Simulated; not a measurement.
These are results of DFT PBE, scalar-relativistic, plane waves, PAW, not measurements. All cells share a 420 eV cutoff and Γ-centred k meshes spaced at most about 0.3 Å⁻¹ (about 0.25 or finer for metals, 2π included). Spin is collinear in cells that carry moments; the others ran without spin or lost their moments.

Each guess is relaxed in cell and atoms at zero pressure, on a coarse mesh first where it starts far from rest and then on a converged one. The steps can't lower the symmetry of the start, but it can rise. Energies are static (0 K, no zero-point motion).

Two unrelaxed guesses for LaNb₂N₃:

A.

```cif
data_structure
_symmetry_space_group_name_H-M 'P6/mmm'
_symmetry_Int_Tables_number 191
_cell_length_a 5.7612
_cell_length_b 5.7612
_cell_length_c 3.1844
_cell_angle_alpha 90.000
_cell_angle_beta 90.000
_cell_angle_gamma 120.000
_cell_volume 91.53
loop_
_atom_site_label
_atom_site_type_symbol
_atom_site_symmetry_multiplicity
_atom_site_Wyckoff_symbol
_atom_site_fract_x
_atom_site_fract_y
_atom_site_fract_z
_atom_site_occupancy
La1 La 1 a 0.00000 0.00000 0.00000 1
Nb1 Nb 2 c 0.33333 0.66667 0.00000 1
N1 N 3 g 0.50000 0.00000 0.50000 1
```

B.

```cif
data_structure
_symmetry_space_group_name_H-M 'P4/mmm'
_symmetry_Int_Tables_number 123
_cell_length_a 4.1059
_cell_length_b 4.1059
_cell_length_c 6.4433
_cell_angle_alpha 90.000
_cell_angle_beta 90.000
_cell_angle_gamma 90.000
_cell_volume 108.62
loop_
_atom_site_label
_atom_site_type_symbol
_atom_site_symmetry_multiplicity
_atom_site_Wyckoff_symbol
_atom_site_fract_x
_atom_site_fract_y
_atom_site_fract_z
_atom_site_occupancy
La1 La 1 b 0.00000 0.00000 0.50000 1
Nb1 Nb 2 h 0.50000 0.50000 0.24735 1
N1 N 1 c 0.50000 0.50000 0.00000 1
N2 N 1 a 0.00000 0.00000 0.00000 1
N3 N 1 d 0.50000 0.50000 0.50000 1
```

**Question.** Do they relax into the same structure? If not, which is lower?

**Answer.** No. A ends lower, by 1.32 eV/atom. A: P6/mmm at 15.3 Å³/atom → P6/mmm at 13.4 Å³/atom; B: P4/mmm at 18.1 Å³/atom → P4/mmm at 17.1 Å³/atom. Counting N atoms around La and Nb (those within 1.25 times the shortest such distance or 1.15 times the sum of covalent radii; a plus sign parts nearer from farther groups), the end of A has La 12, Nb 6 and the end of B has La 4, Nb 1+1. End of A. Conventional cell: a = 5.654 Å, c = 2.893 Å. La has 2 La at 2.89 Å, 12 N at 3.18 Å and 6 Nb at 3.26 Å; Nb is surrounded by 6 N at 2.18 Å, 2 Nb at 2.89 Å, 3 Nb at 3.26 Å and 3 La at 3.26 Å; N has 4 Nb at 2.18 Å, 6 N at 2.83–2.89 Å and 4 La at 3.18 Å. End of B. Conventional cell: a = 3.550 Å, c = 8.130 Å. La is surrounded by 4 N at 2.51 Å and 8 Nb at 3.34 Å; around Nb lie 1 N at 1.87 Å, 1 N at 2.20 Å, 4 N at 3.13 Å and 4 La at 3.34 Å; N on its first site is surrounded by 2 Nb at 1.87 Å and 4 N at 2.51 Å; 2 more sites not described.

Ends held by symmetry can be saddle points. The magnetic state reached may not be the lowest. Some candidate types were left out of the draw beforehand, so a known form may be missing.
